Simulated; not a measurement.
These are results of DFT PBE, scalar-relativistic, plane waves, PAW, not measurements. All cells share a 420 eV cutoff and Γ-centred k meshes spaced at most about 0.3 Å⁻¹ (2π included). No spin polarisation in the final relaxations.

These are static total energies at zero pressure.

Two relaxed structures of ScAl₂N₃:

A.

```cif
data_structure
_symmetry_space_group_name_H-M 'P3m1'
_symmetry_Int_Tables_number 156
_cell_length_a 3.2157
_cell_length_b 3.2157
_cell_length_c 8.0023
_cell_angle_alpha 90.000
_cell_angle_beta 90.000
_cell_angle_gamma 120.000
_cell_volume 71.66
loop_
_atom_site_label
_atom_site_type_symbol
_atom_site_symmetry_multiplicity
_atom_site_Wyckoff_symbol
_atom_site_fract_x
_atom_site_fract_y
_atom_site_fract_z
_atom_site_occupancy
Sc1 Sc 1 b 0.33333 0.66667 0.66704 1
Al1 Al 1 a 0.00000 0.00000 0.00810 1
Al2 Al 1 c 0.66667 0.33333 0.32240 1
N1 N 1 c 0.66667 0.33333 0.08339 1
N2 N 1 b 0.33333 0.66667 0.39882 1
N3 N 1 a 0.00000 0.00000 0.77026 1
```

B.

```cif
data_structure
_symmetry_space_group_name_H-M 'P-3m1'
_symmetry_Int_Tables_number 164
_cell_length_a 2.9964
_cell_length_b 2.9964
_cell_length_c 7.3075
_cell_angle_alpha 90.000
_cell_angle_beta 90.000
_cell_angle_gamma 120.000
_cell_volume 56.82
loop_
_atom_site_label
_atom_site_type_symbol
_atom_site_symmetry_multiplicity
_atom_site_Wyckoff_symbol
_atom_site_fract_x
_atom_site_fract_y
_atom_site_fract_z
_atom_site_occupancy
Sc1 Sc 1 b 0.00000 0.00000 0.50000 1
Al1 Al 2 d 0.66667 0.33333 0.83953 1
N1 N 2 d 0.33333 0.66667 0.68399 1
N2 N 1 a 0.00000 0.00000 0.00000 1
```

**Question.** Which is lower in energy, and by how much?

**Answer.** B is lower, by 9 meV/atom. A has Sc and Al ordered on zinc blende sites, space group P3m1 (No. 156), 11.9 Å³/atom and a gap of 2.94 eV on its mesh; B has Sc and Al ordered on rock salt sites, space group P-3m1 (No. 164), 9.5 Å³/atom and a gap of 1.07 eV. Counting N atoms around Al and Sc (those within 1.25 times the shortest such distance or 1.15 times the sum of covalent radii), A has Sc 4, Al 4 and B has Sc 6, Al 6. The denser one is the lower, and pressure would at first widen the difference. In A, Sc is surrounded by 4 N at 2.03–2.15 Å; around Al on its first site lie 4 N at 1.90–1.95 Å; N on its first site is surrounded by 4 Al at 1.91–1.95 Å; 3 more sites not described. In B, around Sc lie 6 N at 2.19 Å, 6 Sc at 3.00 Å and 6 Al at 3.02 Å; Al has 6 N at 2.07–2.09 Å, 9 Al at 2.91–3.00 Å and 3 Sc at 3.02 Å; N on a site of symmetry 3m is surrounded by 3 Al at 2.07 Å and 3 Sc at 2.19 Å; 1 more site not described. Both come from invented guesses. A third cell relaxed alike, in Cmc2_1, lies 88 meV/atom below the lower of the two.

Kohn–Sham gaps at this level usually fall short of measured ones. Cells relaxed within their symmetry can be saddle points.

Cost: 3 of the runs behind this (PBE cell relaxation; inputs of 6 to 12 atoms) took 11 to 60 s of wall time each, on one thread of Intel Xeon 6975P-C (Granite Rapids). Launch command: `dft run input.yaml --threads 1 --pin off --max-ram 2560MiB --backend cpu --events-out ev --progress --plain --runs-dir out`. The hosts were shared with other jobs. The program was a development build.
